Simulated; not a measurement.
Method: DFT PBE, scalar-relativistic, plane waves, PAW. All cells share a 420 eV cutoff and Γ-centred k meshes spaced at most about 0.3 Å⁻¹ (about 0.25 or finer for metals, 2π included). No spin polarisation.

Each guess is relaxed in cell and atoms at zero pressure, on a coarse mesh first where it starts far from rest and then on a converged one. The steps can't lower the symmetry of the start, but it can rise. Energies are static (0 K, no zero-point motion).

Two unrelaxed guesses for Mg2ZnTe3:

A.

Space group I4/mmm (No. 139). a = 4.157 Å, b = 4.157 Å, c = 17.635 Å, α = 90.00°, β = 90.00°, γ = 90.00°
| atom | site | symmetry | x | y | z |
| --- | --- | --- | --- | --- | --- |
| Mg | 4e | 4mm | 0.5000 | 0.5000 | 0.1667 |
| Zn | 2a | 4/mmm | 0.0000 | 0.0000 | 0.0000 |
| Te | 4e | 4mm | 0.5000 | 0.5000 | 0.3333 |
| Te | 2b | 4/mmm | 0.5000 | 0.5000 | 0.0000 |

B.

Space group P6_3/mmc (No. 194). a = 4.161 Å, b = 4.161 Å, c = 20.325 Å, α = 90.00°, β = 90.00°, γ = 120.00°
```json
{"atom": "Mg", "site": "4e", "symmetry": "3m.", "x": "0.0000", "y": "0.0000", "z": "0.8333"}
{"atom": "Zn", "site": "2a", "symmetry": "-3m.", "x": "0.0000", "y": "0.0000", "z": "0.5000"}
{"atom": "Te", "site": "2d", "symmetry": "-6m2", "x": "0.3333", "y": "0.6667", "z": "0.7500"}
{"atom": "Te", "site": "4f", "symmetry": "3m.", "x": "0.3333", "y": "0.6667", "z": "0.0833"}
```

Question: Where do they end, and which end is lower?

Answer: B ends lower, by 14 meV/atom. A: I4/mmm at 25.4 Å³/atom → I4/mmm at 25.9 Å³/atom; B: P6_3/mmc at 25.4 Å³/atom → P6_3/mmc at 25.9 Å³/atom. Counting Te atoms around Mg and Zn (those within 1.25 times the shortest such distance or 1.15 times the sum of covalent radii), the end of A and the end of B both have Mg 6, Zn 6. End of A. Conventional cell: a = 4.175 Å, c = 17.831 Å. Around Mg lie 6 Te at 2.95–3.01 Å; Zn has 6 Te at 2.93–2.95 Å; around Te on a site of symmetry 4mm lie 1 Zn at 2.93 Å and 5 Mg at 2.95–3.01 Å; 1 more site not described. End of B. Conventional cell: a = 4.200 Å, c = 20.328 Å. Mg has 6 Te at 2.98 Å, 1 Zn at 3.35 Å and 1 Mg at 3.46 Å; around Zn lie 6 Te at 2.91 Å and 2 Mg at 3.35 Å; around Te on a site of symmetry -6m2 lie 6 Mg at 2.98 Å; 1 more site not described.

Ends held by symmetry can be saddle points. Neither end is the lowest form computed: that has Mg and Zn ordered on wurtzite sites, space group P6_3mc (No. 186) and lies 136 meV/atom below the better end. For metals, differences of a few meV/atom aren't resolved. Spin–orbit coupling, which can matter for Te, is left out. Some candidate types were left out of the draw beforehand, so a known form may be missing.
